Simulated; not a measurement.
All numbers below come from an electronic-structure code, DFT PBE, scalar-relativistic, plane waves, PAW. Settings: cutoff 420 eV, Γ-centred meshes spaced at most about 0.3 Å⁻¹, and about 0.25 Å⁻¹ or finer for metals (2π included), Gaussian smearing. No spin polarisation.

Each guess is relaxed in cell and atoms at zero pressure, on a coarse mesh first where it starts far from rest and then on a converged one. The steps can't lower the symmetry of the start, but it can rise. Energies are static (0 K, no zero-point motion).

Two unrelaxed guesses for MoW₃:

A.

```
Mo W
1.0
     2.91384    0.00000    0.00000
     0.00000    2.91384    0.00000
     0.00000    0.00000    8.24159
Mo W
1 3
Direct
  0.00000 0.00000 0.00000
  0.50000 0.50000 0.25000
  0.00000 0.00000 0.50000
  0.50000 0.50000 0.75000
```

B.

```
Mo W
1.0
     2.91384    0.00000    0.00000
     0.00000    2.91384    0.00000
     0.00000    0.00000    8.24159
Mo W
1 3
Direct
  0.50000 0.50000 0.00000
  0.00000 0.00000 0.75000
  0.00000 0.00000 0.25000
  0.50000 0.50000 0.50000
```

Question: Which guess leads to the lower structure, and by how much?

Answer: Both fall into one structure. A: P4/mmm at 17.5 Å³/atom → P4/mmm at 16.0 Å³/atom; B: P4/mmm at 17.5 Å³/atom → P4/mmm at 16.0 Å³/atom. Conventional cell: a = 3.178 Å, c = 6.357 Å. Mo has 8 W at 2.75 Å, 4 Mo at 3.18 Å and 2 W at 3.18 Å; W on a site of symmetry 4mm has 4 Mo at 2.75 Å, 4 W at 2.76 Å and 6 W at 3.17–3.19 Å; W on a site of symmetry 4/mmm has 8 W at 2.76 Å, 4 W at 3.18 Å and 2 Mo at 3.18 Å.

```yaml
crystal:
  lattice:
    - [3.17771, 0.00000, 0.00000]
    - [0.00000, 3.17771, 0.00000]
    - [0.00000, 0.00000, 6.35665]
  atoms:
    - { symbol: Mo, position: [0.00000, 0.00000, 0.00000] }
    - { symbol: W, position: [0.50000, 0.50000, 0.24909] }
    - { symbol: W, position: [0.00000, 0.00000, 0.50000] }
    - { symbol: W, position: [0.50000, 0.50000, 0.75091] }
```

Cells without such a test can be saddle points. Shaken at random and relaxed again, the end of A came back. This end isn't the lowest form computed: that has the BiF3 (D0_3) type, space group Fm-3m (No. 225) and lies 1 meV/atom below it. These runs have no spin–orbit coupling, which can matter for W.

Some structure types and database cells were kept out of the candidates from the start, so a known form may be missing.
